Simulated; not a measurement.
Computed with an electronic-structure code, DFT PBE, scalar-relativistic, plane waves, PAW. All cells share a 420 eV cutoff and Γ-centred k meshes spaced at most about 0.3 Å⁻¹ (about 0.25 or finer for metals, 2π included). No spin polarisation.

These are static total energies at zero pressure.

Two relaxed structures of LiAl₄As₄:

A.

```xyz
9
Lattice="4.3385 0.0000 0.0000 0.0000 8.1212 0.0000 0.0000 0.0000 6.3270" Properties=species:S:1:pos:R:3 pbc="T T T"
Li    0.0000    4.0606    4.6753
Al    0.0000    4.0606    1.3745
Al    0.0000    0.0000    1.3866
Al    2.1693    6.0980    1.5395
Al    2.1693    2.0232    1.5395
As    0.0000    6.0713    2.9223
As    0.0000    2.0499    2.9223
As    2.1693    4.0606    6.3125
As    2.1693    0.0000    0.0147
```

B.

```xyz
9
Lattice="5.6952 0.0000 0.0000 -1.0817 5.9539 0.0000 -2.3165 -2.9444 7.0203" Properties=species:S:1:pos:R:3 pbc="T T T"
Li   -0.2675   -0.2687    6.9423
Al   -0.9845    4.2174    0.6341
Al    0.7727    2.8466    6.3510
Al   -0.2040    1.4099    2.9746
Al    0.4356   -1.0865    3.1498
As   -1.9932    2.9426    4.0567
As   -0.5127    1.8063    0.5296
As   -1.7068    2.8806    6.5313
As    1.1667    3.2762    3.9322
```

Problem. Which form is favoured at zero pressure, and by what margin per atom?

Solution. A is lower, by 285 meV/atom. A has space group Pmm2 (No. 25), 24.8 Å³/atom and no gap on its mesh; B has space group P1 (No. 1), 26.5 Å³/atom and no gap. Counting As atoms around Al and Li (those within 1.25 times the shortest such distance or 1.15 times the sum of covalent radii, 1.27 where that leaves under three; a plus sign parts nearer from farther groups; a slash parts the counts of unlike sites), A has Li 4, Al 4 and B has Li 2+1, Al 2/3. B holds As–As units of three or more atoms (shortest 2.49 Å); in A the shortest As–As distance is 4.02 Å. The denser one is the lower, and pressure would at first widen the difference. In A, around Li lie 4 As at 2.67–2.72 Å, 1 Al at 3.03 Å and 1 Al at 3.30 Å; around Al on a site of symmetry mm2 lie 4 As at 2.54–2.58 Å, 4 Al at 2.98 Å, 1 Li at 3.03 Å and 1 Li at 3.30 Å; As on a site of symmetry m is surrounded by 4 Al at 2.54–2.57 Å and 1 Li at 2.67 Å; 4 more sites not described. In B, Li has 2 As at 2.77–2.86 Å, 2 Al at 3.16–3.34 Å and 1 As at 3.31 Å; Al on its first site has 2 As at 2.46–2.53 Å, 2 Al at 2.61–2.62 Å and 1 Li at 3.16 Å; As on its first site has 2 As at 2.49–2.56 Å and 2 Al at 2.52–2.59 Å; 6 more sites not described. Both come from invented guesses.

In Pmm2, P1 an odd number of electrons in the primitive cell allows no gap without spin; a larger cell or a magnetic state could open one. Cells relaxed within their symmetry can be saddle points.
